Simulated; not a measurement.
**CaTi2PbO6: the cell at several levels of theory**

Cell and atoms of CaTi2PbO6 in the cubic perovskite A host structure are relaxed in turn with PBE, r2SCAN and PBEsol. This is a trial cell built on a prototype, not taken from a measured structure, and it needn't be the compound's ground state.

The runs shown are made with an electronic-structure code. PAW datasets, plane waves, zero pressure. Computed, not measured; no magnetism was allowed, and the structure may never have been made.

## (1) The cell

This is the cell as the run starts from it, not yet at rest; its lengths are not the crystal's.

The symmetry is P4/mmm (No. 123, tetragonal); conventional cell a = 3.550 Å, c = 7.100 Å, 8.95 Å³ an atom. Near Ca stand 12 O at 2.51 Å; near Ti stand 6 O at 1.77 Å; near O stand 2 Ti at 1.77 Å and 2 Ca at 2.51 Å and 2 Pb at 2.51 Å; near O stand 2 Ti at 1.77 Å and 4 Ca at 2.51 Å; near Pb stand 12 O at 2.51 Å.

As a file:

Space group P4/mmm (No. 123). a = 3.550 Å, b = 3.550 Å, c = 7.100 Å, α = 90.00°, β = 90.00°, γ = 90.00°
```csv
atom,site,symmetry,x,y,z
Ca,1a,4/mmm,0.0000,0.0000,0.0000
Ti,2h,4mm,0.5000,0.5000,0.2500
O,4i,2mm.,0.0000,0.5000,0.2500
O,1c,4/mmm,0.5000,0.5000,0.0000
Pb,1b,4/mmm,0.0000,0.0000,0.5000
O,1d,4/mmm,0.5000,0.5000,0.5000
```

## (2) Relaxation with PBE

input.yaml

```yaml
crystal:
  lattice:
    - [3.54988719, 0.0, 0.0]
    - [0.0, 3.54988719, 0.0]
    - [0.0, 0.0, 7.09977438]
  atoms:
    - { symbol: Ca, position: [0.0, 0.0, 0.0] }
    - { symbol: Ti, position: [0.5, 0.5, 0.25] }
    - { symbol: O, position: [0.0, 0.5, 0.25] }
    - { symbol: O, position: [0.5, 0.0, 0.25] }
    - { symbol: O, position: [0.5, 0.5, 0.0] }
    - { symbol: Pb, position: [0.0, 0.0, 0.5] }
    - { symbol: Ti, position: [0.5, 0.5, 0.75] }
    - { symbol: O, position: [0.0, 0.5, 0.75] }
    - { symbol: O, position: [0.5, 0.0, 0.75] }
    - { symbol: O, position: [0.5, 0.5, 0.5] }
kpoints:
  mp_grid: { grid: [6, 6, 4] }
hamiltonian:
  xc: pbe
scf:
  occupations: { method: fermi_dirac, width: 0.02 }
relax:
  f_tol: 0.005
  cell: {}
```

Started as:

```sh
$ dft run input.yaml --threads 4 --pin off --max-ram 6451MiB --backend cpu --events-out ev --progress --plain --runs-dir out
```

What it wrote:

```text
Warning: RAYON_NUM_THREADS=4 ignored (pool sized by the plan → 4); use --threads N
Engine: dft, aarch64-unknown-linux-gnu
Pseudopotentials: kind: paw
Pseudopotential: Ca, paw, valence charge 10, recommended cutoff 420 eV (normal), Ca.paw
Pseudopotential: Ti, paw, valence charge 12, recommended cutoff 420 eV (normal), Ti.paw
Pseudopotential: O, paw, valence charge 6, recommended cutoff 420 eV (normal), O.paw
Pseudopotential: Pb, paw, valence charge 14, recommended cutoff 420 eV (normal), Pb.paw
Functional definition: PBE
  parameter kappa = 0.804
  parameter beta = 0.06672455060314922
  exchange = pbe_x(kappa = kappa, mu = beta*pi^2/3)
  correlation = pbe_c(beta = beta)
Crystal: 10 atoms, lattice volume = 89.469 Å³
Basis set: ecut = 420 eV, 1747 PW (Γ), exchange–correlation on 48×48×96 points (8 copies of the dense FFT grid, shifted against one another)
Bands: 52, of which v1, the nominal top of the filled ones, is band 42 counted from 1 (41 counted from 0)
Symmetry: 16 space group operations
Space group: P4/mmm (ITA 123), of the structure as read, at distance tolerance 4.5e-5 Å
k-points: 30 of 144
Non-local potential: Ca, projectors of the file, l = 0: 3, l = 1: 2, l = 2: 2
Non-local potential: Ti, projectors of the file, l = 0: 3, l = 1: 2, l = 2: 3, l = 3: 1
Non-local potential: O, projectors of the file, l = 0: 2, l = 1: 2, l = 2: 1
Non-local potential: Pb, projectors of the file, l = 0: 2, l = 1: 2, l = 2: 2, l = 3: 2
PAW form: soft (Blöchl's): semilocal exchange-correlation on the pseudo side does not see the compensation charge
PAW one-centre angular grid: Ca, 110 points (default); XC on 64 Gauss nodes
PAW one-centre angular grid: Ti, 590 points (default); XC on 64 Gauss nodes
PAW one-centre angular grid: O, 110 points (default); XC on 64 Gauss nodes
PAW one-centre angular grid: Pb, 590 points (default); XC on 64 Gauss nodes
Initial density: superposition of atomic densities (neutral atoms: chi_scale 0, normalization atom), corrected by the library's trained network
Initial wavefunctions: pseudopotential atomic-orbital guess
Functional: x = pbe(κ = 0.804, μ = 0.2195149727645171), c = pbe(β = 0.06672455060314922)
SCF iter   1: F=—  HF=-22131.401707 eV  |F-HF|=—  |Δ(HF+E_count)|=         —  Δρ=6.42e-3  dr2=2.73e-2  ethr=1.77e-3  ⟨swp⟩=9.8  Hψ=7580  notcnv=0  defer=8
preconditioner: auto → Resta (q_TF=auto, 2.700 Å⁻¹)  ε∞=4.6  [insulator: Δε(μ)=1.369 eV  Ē_g=18.210 eV  σ=0.020 eV  W_gap=1.00  n_scr=38 (ndim 8)  ℏωp=34.7 eV  f_vac=0.000  D(μ)=0.00/eV (n_scr^D=0)  ε∞_Penn≈4.6]
SCF iter   2: F=—  HF=-22131.393388 eV  |F-HF|=—  |Δ(HF+E_count)|=   8.32e-3  Δρ=2.65e-3  dr2=4.57e-3  ethr=3.26e-5  ⟨swp⟩=2.8  Hψ=2588  notcnv=0  defer=125
SCF iter   3: F=—  HF=-22131.392902 eV  |F-HF|=—  |Δ(HF+E_count)|=   4.87e-4  Δρ=5.71e-4  dr2=2.01e-4  ethr=5.44e-6  ⟨swp⟩=2.0  Hψ=2231  notcnv=0  defer=125
SCF iter   4: F=—  HF=-22131.392918 eV  |F-HF|=—  |Δ(HF+E_count)|=   1.68e-5  Δρ=9.77e-5  dr2=6.38e-6  ethr=2.39e-7  ⟨swp⟩=2.0  Hψ=2318  notcnv=0  defer=125
SCF iter   5: F=—  HF=-22131.389867 eV  |F-HF|=—  |Δ(HF+E_count)|=   3.05e-3  Δρ=4.75e-5  dr2=1.13e-6  ethr=7.59e-9  ⟨swp⟩=2.9  Hψ=2963  notcnv=0  defer=125
SCF iter   6: F=-22131.389867 eV  HF=-22131.389867 eV  |F-HF|=1.70e-8  |Δ(HF+E_count)|=   5.95e-8  Δρ=1.18e-5  dr2=5.39e-8  ethr=1.19e-10  ⟨swp⟩=4.3  Hψ=6691  notcnv=0
SCF 1 converged in 6 iterations: F = -22131.389867 eV  dr2 = 5.39e-8
relax step   1: F+E_penalty+E_count = -22131.38986716 eV  Δ(F+E_penalty+E_count) = +0.000e0 eV  max|allowed force component| = 1.090e0 eV/Å  Δτ_max = 0.0000 Å  P = +101.847 GPa  Ω = 89.469 Å³  (6 SCF iters, dr2 threshold 1.00e-7 eV, accepted)
Crystal: 10 atoms, lattice volume = 103.186 Å³
Basis set: ecut = 420 eV, 2041 PW (Γ), exchange–correlation on 48×48×96 points (8 copies of the dense FFT grid, shifted against one another)
Initial density: handed on by an earlier stage of this run
Initial wavefunctions: those handed on with the density
iter 1 solved again at ethr=1.19e-3 eV; its pass at ethr=3.10e-3 eV (dr2=9.97e-1 eV) is discarded
SCF iter   1: F=—  HF=-22137.372695 eV  |F-HF|=—  |Δ(HF+E_count)|=         —  Δρ=3.10e-2  dr2=1.02e0  ethr=1.19e-3  ⟨swp⟩=2.1  Hψ=8889  notcnv=0
preconditioner: auto → Resta (q_TF=auto, 2.636 Å⁻¹)  ε∞=5.6  [insulator: Δε(μ)=2.078 eV  Ē_g=13.830 eV  σ=0.020 eV  W_gap=1.00  n_scr=38 (ndim 8)  ℏωp=29.7 eV  f_vac=0.004  D(μ)=0.00/eV (n_scr^D=0)  ε∞_Penn≈5.6]
SCF iter   2: F=—  HF=-22137.144360 eV  |F-HF|=—  |Δ(HF+E_count)|=   2.28e-1  Δρ=1.01e-2  dr2=1.87e-1  ethr=1.19e-3  ⟨swp⟩=2.8  Hψ=2522  notcnv=0  defer=9
SCF iter   3: F=—  HF=-22137.105073 eV  |F-HF|=—  |Δ(HF+E_count)|=   3.93e-2  Δρ=3.01e-3  dr2=2.17e-2  ethr=2.22e-4  ⟨swp⟩=2.7  Hψ=2466  notcnv=0  defer=115
SCF iter   4: F=—  HF=-22137.101578 eV  |F-HF|=—  |Δ(HF+E_count)|=   3.49e-3  Δρ=7.17e-4  dr2=4.34e-4  ethr=2.58e-5  ⟨swp⟩=2.6  Hψ=2264  notcnv=0  defer=121
SCF iter   5: F=—  HF=-22137.099852 eV  |F-HF|=—  |Δ(HF+E_count)|=   1.73e-3  Δρ=2.61e-4  dr2=4.96e-5  ethr=5.17e-7  ⟨swp⟩=2.1  Hψ=2339  notcnv=0  defer=121
SCF iter   6: F=—  HF=-22137.099859 eV  |F-HF|=—  |Δ(HF+E_count)|=   7.14e-6  Δρ=5.46e-5  dr2=2.81e-6  ethr=5.91e-8  ⟨swp⟩=2.0  Hψ=2223  notcnv=0  defer=121
SCF iter   7: F=-22137.099860 eV  HF=-22137.099860 eV  |F-HF|=6.43e-8  |Δ(HF+E_count)|=   9.87e-7  Δρ=1.64e-5  dr2=2.34e-7  ethr=1.19e-9  ⟨swp⟩=5.0  Hψ=5640  notcnv=0
SCF 2 converged in 7 iterations: F = -22137.099860 eV  dr2 = 2.34e-7
relax step   2: F+E_penalty+E_count = -22137.09986010 eV  Δ(F+E_penalty+E_count) = -5.710e0 eV  max|allowed force component| = 5.168e-1 eV/Å  Δτ_max = 0.0289 Å  P = +37.098 GPa  Ω = 103.186 Å³  energy of the carried Pulay correction = -5.885e-2 eV  (7 SCF iters, dr2 threshold 1.00e-6 eV, accepted)
Crystal: 10 atoms, lattice volume = 113.063 Å³
Basis set: ecut = 420 eV, 2249 PW (Γ), exchange–correlation on 48×48×96 points (8 copies of the dense FFT grid, shifted against one another)
iter 1 solved again at ethr=3.90e-4 eV; its pass at ethr=3.10e-3 eV (dr2=3.27e-1 eV) is discarded
SCF iter   1: F=—  HF=-22138.547288 eV  |F-HF|=—  |Δ(HF+E_count)|=         —  Δρ=1.67e-2  dr2=3.35e-1  ethr=3.90e-4  ⟨swp⟩=2.2  Hψ=8079  notcnv=0
preconditioner: auto → Resta (q_TF=auto, 2.596 Å⁻¹)  ε∞=5.6  [insulator: Δε(μ)=1.989 eV  Ē_g=13.179 eV  σ=0.020 eV  W_gap=1.00  n_scr=38 (ndim 8)  ℏωp=28.4 eV  f_vac=0.002  D(μ)=0.00/eV (n_scr^D=0)  ε∞_Penn≈5.6]
SCF iter   2: F=—  HF=-22138.476501 eV  |F-HF|=—  |Δ(HF+E_count)|=   7.08e-2  Δρ=5.34e-3  dr2=5.97e-2  ethr=3.90e-4  ⟨swp⟩=2.9  Hψ=2363  notcnv=0
SCF iter   3: F=—  HF=-22138.465363 eV  |F-HF|=—  |Δ(HF+E_count)|=   1.11e-2  Δρ=1.68e-3  dr2=7.26e-3  ethr=7.10e-5  ⟨swp⟩=2.6  Hψ=2394  notcnv=0  defer=113
SCF iter   4: F=—  HF=-22138.464487 eV  |F-HF|=—  |Δ(HF+E_count)|=   8.76e-4  Δρ=3.96e-4  dr2=1.58e-4  ethr=8.64e-6  ⟨swp⟩=2.2  Hψ=2189  notcnv=0  defer=113
SCF iter   5: F=—  HF=-22138.463439 eV  |F-HF|=—  |Δ(HF+E_count)|=   1.05e-3  Δρ=1.38e-4  dr2=1.55e-5  ethr=1.88e-7  ⟨swp⟩=2.1  Hψ=2340  notcnv=0  defer=113
SCF iter   6: F=—  HF=-22138.463444 eV  |F-HF|=—  |Δ(HF+E_count)|=   5.12e-6  Δρ=3.24e-5  dr2=1.05e-6  ethr=1.85e-8  ⟨swp⟩=2.0  Hψ=2231  notcnv=0  defer=113
SCF iter   7: F=-22138.463444 eV  HF=-22138.463444 eV  |F-HF|=2.39e-8  |Δ(HF+E_count)|=   4.50e-7  Δρ=9.73e-6  dr2=8.72e-8  ethr=1.19e-9  ⟨swp⟩=4.4  Hψ=4965  notcnv=0
SCF 3 converged in 7 iterations: F = -22138.463444 eV  dr2 = 8.72e-8
relax step   3: F+E_penalty+E_count = -22138.46344420 eV  Δ(F+E_penalty+E_count) = -1.364e0 eV  max|allowed force component| = 2.740e-1 eV/Å  Δτ_max = 0.0311 Å  P = +8.694 GPa  Ω = 113.063 Å³  energy of the carried Pulay correction = -9.633e-2 eV  (7 SCF iters, dr2 threshold 1.00e-6 eV, accepted)
[... from here on, the SCF cycles and remarks between the steps are left out ...]
relax step   4: F+E_penalty+E_count = -22138.56111574 eV  Δ(F+E_penalty+E_count) = -9.767e-2 eV  max|allowed force component| = 2.764e-1 eV/Å  Δτ_max = 0.0130 Å  P = +1.034 GPa  Ω = 116.490 Å³  energy of the carried Pulay correction = -1.085e-1 eV  (6 SCF iters, dr2 threshold 1.00e-6 eV, accepted)
relax step   5: F+E_penalty+E_count = -22138.56303961 eV  Δ(F+E_penalty+E_count) = -1.924e-3 eV  max|allowed force component| = 1.973e-1 eV/Å  Δτ_max = 0.0040 Å  P = -0.066 GPa  Ω = 117.021 Å³  energy of the carried Pulay correction = -1.104e-1 eV  (6 SCF iters, dr2 threshold 1.00e-6 eV, accepted)
relax step   6: F+E_penalty+E_count = -22138.56385317 eV  Δ(F+E_penalty+E_count) = -8.136e-4 eV  max|allowed force component| = 1.045e-1 eV/Å  Δτ_max = 0.0038 Å  P = -0.253 GPa  Ω = 117.118 Å³  energy of the carried Pulay correction = -1.107e-1 eV  (6 SCF iters, dr2 threshold 1.00e-6 eV, accepted)
relax step   7: F+E_penalty+E_count = -22138.56457808 eV  Δ(F+E_penalty+E_count) = -7.249e-4 eV  max|allowed force component| = 9.230e-3 eV/Å  Δτ_max = 0.0037 Å  P = -0.109 GPa  Ω = 117.056 Å³  energy of the carried Pulay correction = -1.105e-1 eV  (6 SCF iters, dr2 threshold 6.83e-7 eV, accepted)
relax step   8: F+E_penalty+E_count = -22138.56478130 eV  Δ(F+E_penalty+E_count) = -2.032e-4 eV  max|allowed force component| = 1.362e-4 eV/Å  Δτ_max = 0.0003 Å  P = +0.000 GPa  Ω = 117.004 Å³  energy of the carried Pulay correction = -1.103e-1 eV  (6 SCF iters, dr2 threshold 3.42e-8 eV, accepted)
relax step   9: F+E_penalty+E_count = -22139.10317363 eV  Δ(F+E_penalty+E_count) = -5.384e-1 eV  max|allowed force component| = 9.131e-3 eV/Å  Δτ_max = 0.0000 Å  P = +6.083 GPa  Ω = 117.004 Å³  stress off target by 6.14e0 GPa  SCF on the basis re-selected at this cell (its energy is not comparable with the rows above)  (9 SCF iters)
relax step  10: F+E_penalty+E_count = -22139.15392447 eV  Δ(F+E_penalty+E_count) = -5.075e-2 eV  max|allowed force component| = 1.460e-1 eV/Å  Δτ_max = 0.0160 Å  P = +0.748 GPa  Ω = 120.390 Å³  energy of the carried Pulay correction = -1.455e-2 eV  (6 SCF iters, dr2 threshold 1.00e-6 eV, accepted)
relax step  11: F+E_penalty+E_count = -22139.15396346 eV  Δ(F+E_penalty+E_count) = -3.900e-5 eV  max|allowed force component| = 5.543e-3 eV/Å  Δτ_max = 0.0144 Å  P = -0.449 GPa  Ω = 121.167 Å³  energy of the carried Pulay correction = -1.842e-2 eV  (6 SCF iters, dr2 threshold 1.00e-6 eV, accepted)
relax step  12: F+E_penalty+E_count = -22139.15739215 eV  Δ(F+E_penalty+E_count) = -3.429e-3 eV  max|allowed force component| = 1.465e-2 eV/Å  Δτ_max = 0.0013 Å  P = +0.006 GPa  Ω = 120.850 Å³  energy of the carried Pulay correction = -1.681e-2 eV  (6 SCF iters, dr2 threshold 1.00e-6 eV, accepted)
relax step  13: F+E_penalty+E_count = -22139.15745830 eV  Δ(F+E_penalty+E_count) = -6.614e-5 eV  max|allowed force component| = 3.214e-4 eV/Å  Δτ_max = 0.0010 Å  P = +0.018 GPa  Ω = 120.844 Å³  energy of the carried Pulay correction = -1.678e-2 eV  (6 SCF iters, dr2 threshold 1.59e-8 eV, accepted)
relax step  14: F+E_penalty+E_count = -22139.17472161 eV  Δ(F+E_penalty+E_count) = -1.726e-2 eV  max|allowed force component| = 4.190e-4 eV/Å  Δτ_max = 0.0000 Å  P = +0.051 GPa  Ω = 120.844 Å³  stress off target by 6.80e-2 GPa  SCF on the basis re-selected at this cell (its energy is not comparable with the rows above)  (6 SCF iters)
relax step  15: F+E_penalty+E_count = -22139.17460767 eV  Δ(F+E_penalty+E_count) = +1.139e-4 eV  max|allowed force component| = 1.304e-4 eV/Å  Δτ_max = 0.0000 Å  P = +0.004 GPa  Ω = 120.877 Å³  energy of the carried Pulay correction = -1.204e-4 eV  (6 SCF iters, dr2 threshold 1.16e-8 eV, accepted)
iter 1 solved again at ethr=5.64e-8 eV; its pass at ethr=3.10e-3 eV (dr2=4.74e-5 eV) is discarded
SCF iter   1: F=—  HF=-22139.175787 eV  |F-HF|=—  |Δ(HF+E_count)|=         —  Δρ=3.85e-5  dr2=4.98e-7  ethr=5.64e-8  ⟨swp⟩=3.5  Hψ=11143  notcnv=0
SCF iter   2: F=—  HF=-22139.174694 eV  |F-HF|=—  |Δ(HF+E_count)|=   1.09e-3  Δρ=1.88e-5  dr2=1.23e-7  ethr=5.92e-10  ⟨swp⟩=3.0  Hψ=3014  notcnv=0
SCF iter   3: F=—  HF=-22139.174695 eV  |F-HF|=—  |Δ(HF+E_count)|=   8.41e-7  Δρ=1.31e-5  dr2=4.67e-8  ethr=1.47e-10  ⟨swp⟩=1.0  Hψ=1560  notcnv=0
SCF iter   4: F=—  HF=-22139.174696 eV  |F-HF|=—  |Δ(HF+E_count)|=   1.06e-6  Δρ=2.54e-6  dr2=2.55e-9  ethr=5.56e-11  ⟨swp⟩=2.3  Hψ=1889  notcnv=0
SCF iter   5: F=—  HF=-22139.174696 eV  |F-HF|=—  |Δ(HF+E_count)|=   3.39e-8  Δρ=5.45e-7  dr2=2.02e-10  ethr=3.04e-12  ⟨swp⟩=2.0  Hψ=1809  notcnv=0
SCF iter   6: F=-22139.174696 eV  HF=-22139.174696 eV  |F-HF|=1.09e-11  |Δ(HF+E_count)|=  1.67e-10  Δρ=2.72e-7  dr2=4.61e-11  ethr=1.00e-12  ⟨swp⟩=4.1  Hψ=4735  notcnv=0
SCF 16 converged in 6 iterations: F = -22139.174696 eV  dr2 = 4.61e-11
relax step  16: F+E_penalty+E_count = -22139.17469618 eV  Δ(F+E_penalty+E_count) = -8.851e-5 eV  max|allowed force component| = 1.164e-4 eV/Å  Δτ_max = 0.0000 Å  P = +0.004 GPa  Ω = 120.877 Å³  stress off target by 4.91e-3 GPa  SCF on the basis re-selected at this cell (its energy is not comparable with the rows above)  (6 SCF iters)
basis re-selected at this cell: Δ(F+E_penalty+E_count) = -8.851e-5 eV, ΔP = +0.000 GPa vs the last step (what re-selecting the basis moved, of the pressure what is left beyond the Pulay correction that the steps carried, after the strain that the cell walked since its last selection, with what the two solves' SCF thresholds leave and, on support functions, any second-order correction that the steps lacked; it is no measure of the basis error at this ecutwfc). This SCF's stress stands 4.91e-3 GPa from its target on what of the cell is left free (relax.cell.stress_tol is 5.00e-2 GPa) and its largest allowed force component is 1.16e-4 eV/Å (relax.f_tol is 5.00e-3 eV/Å): within both
SCF converged after 6 iterations
Free energy (F): -22139.174696 eV
Harris-Foulkes:  -22139.174696 eV  (|F-HF|=1.09e-11)
Internal energy: -22139.174696 eV  (E = F + TS)
E sigma→0 (E₀):  -22139.174696 eV
Fermi energy:    10.652528 eV
--- Per-component energies (eV) ---
  E_band       = -456.635820
  E_kinetic    = 2160.763517
  E_local      = -5069.929561  (includes V_loc(G=0)·N_el)
  E_nonlocal   = 705.201064
  E_hartree    = 1902.941763
  E_xc         = -1001.953452
  E_vxc        = -1120.470718  (∫ρ·V_xc dr)
  E_paw        = -14296.895780  (= ΣΔE_a)
  E_vpaw       = -938.098468  (= ΣTr[D̂ρ^β])
  E_aug_tail   = 0.014914  (compensation charges beyond the density's cutoff)
  E_ewald      = -6539.317161
  E_smearing   = -0.000000  (= −TS)
  E_closure    = 0.000000  (closes the sum)
  Σ components = -22139.174696   (vs F -22139.174696, Δ=0.00e0)
--- Forces (eV/Å), atoms counted from 1 ---
  atom   1  Ca     0.00000000     0.00000000     0.00000000
  atom   2  Ti     0.00000000     0.00000000    -0.00011641
  atom   3  O      0.00000000     0.00000000     0.00004119
  atom   4  O      0.00000000     0.00000000     0.00004119
  atom   5  O      0.00000000     0.00000000     0.00000000
  atom   6  Pb     0.00000000     0.00000000     0.00000000
  atom   7  Ti     0.00000000     0.00000000     0.00011641
  atom   8  O     -0.00000000     0.00000000    -0.00004119
  atom   9  O      0.00000000     0.00000000    -0.00004119
  atom  10  O      0.00000000    -0.00000000     0.00000000
  max |Σ_I F_I| component: 6.94e-18 eV/Å
--- Stress (GPa, compression-positive) ---
        0.003667       0.000000       0.000000
        0.000000       0.003667       0.000000
        0.000000       0.000000       0.004911
  P = ⅓ Tr σ = 0.0041 GPa (0.041 kbar)
--- Relaxed structure (13 steps of the walk, 13 accepted, 3 SCFs on fresh bases) ---
  F+E_penalty+E_count = -22139.17469618 eV   max|allowed force component| = 1.164e-4 eV/Å   (the final SCF, on the basis selected at the relaxed cell)
  cell:  # Å, volume = 120.8772 Å³
    - [3.9222569328426133, -3.7307677103357395e-33, 0.0]
    - [-1.280212223265017e-33, 3.9222569328426133, 0.0]
    - [0.0, 0.0, 7.857279061161507]
  atoms:
    - { symbol: Ca, position: [-2.7280282841366386e-35, 8.615157296123388e-36, 7.26801224727538e-20] }
    - { symbol: Ti, position: [0.49999999999999994, 0.49999999999999994, 0.24442284513210638] }
    - { symbol: O, position: [1.1237420840267658e-35, 0.49999999999999994, 0.23849759598108913] }
    - { symbol: O, position: [0.49999999999999994, -5.921699578220943e-36, 0.23849759598108913] }
    - { symbol: O, position: [0.49999999999999994, 0.49999999999999994, 7.26801224727538e-20] }
    - { symbol: Pb, position: [1.3912997230807554e-35, -9.703269179701872e-36, 0.49999999999999994] }
    - { symbol: Ti, position: [0.49999999999999994, 0.49999999999999994, 0.7555771548678936] }
    - { symbol: O, position: [-1.7960799928574913e-36, 0.49999999999999994, 0.7615024040189107] }
    - { symbol: O, position: [0.49999999999999994, -6.729670666453302e-36, 0.7615024040189107] }
    - { symbol: O, position: [0.49999999999999994, 0.49999999999999994, 0.49999999999999994] }
```

Run time: 67 s. Hardware: 4 threads of Arm Neoverse N1, shared host; peak memory 0.59 GiB.

The path of the relaxation:

```tsv
step	energy change (meV/atom)	largest force (eV/Å)	pressure (GPa)	volume (Å³/atom)
1	0.0	1.0900	101.85	8.947
2	-571.0	0.5168	37.10	10.319
3	-707.4	0.2740	8.69	11.306
4	-717.1	0.2764	1.03	11.649
5	-717.3	0.1973	-0.07	11.702
6	-717.4	0.1045	-0.25	11.712
7	-717.5	0.0092	-0.11	11.706
8	-717.5	0.0001	0.00	11.700
9	-771.3	0.0091	6.08	11.700
10	-776.4	0.1460	0.75	12.039
11	-776.4	0.0055	-0.45	12.117
12	-776.8	0.0146	0.01	12.085
13	-776.8	0.0003	0.02	12.084
14	-778.5	0.0004	0.05	12.084
15	-778.5	0.0001	0.00	12.088
16	-778.5	0.0001	0.00	12.088
```

Steps 9, 14 solve the same cell on a plane-wave basis chosen anew, so the energy can jump there without a move.

The table lists every geometry solved, with passes on a fresh basis, whose energies don't compare exactly with the rows above.

|  | before | after | change |
| --- | --- | --- | --- |
| a (Å) | 3.550 | 3.922 | +10.49 % |
| c (Å) | 7.100 | 7.857 | +10.67 % |
| volume (Å³/atom) | 8.947 | 12.088 | +35.10 % |
| shortest distance (Å) | 1.775 | 1.920 | +8.20 % |
| space group | P4/mmm | P4/mmm | same |

[end of part 1 of 3]
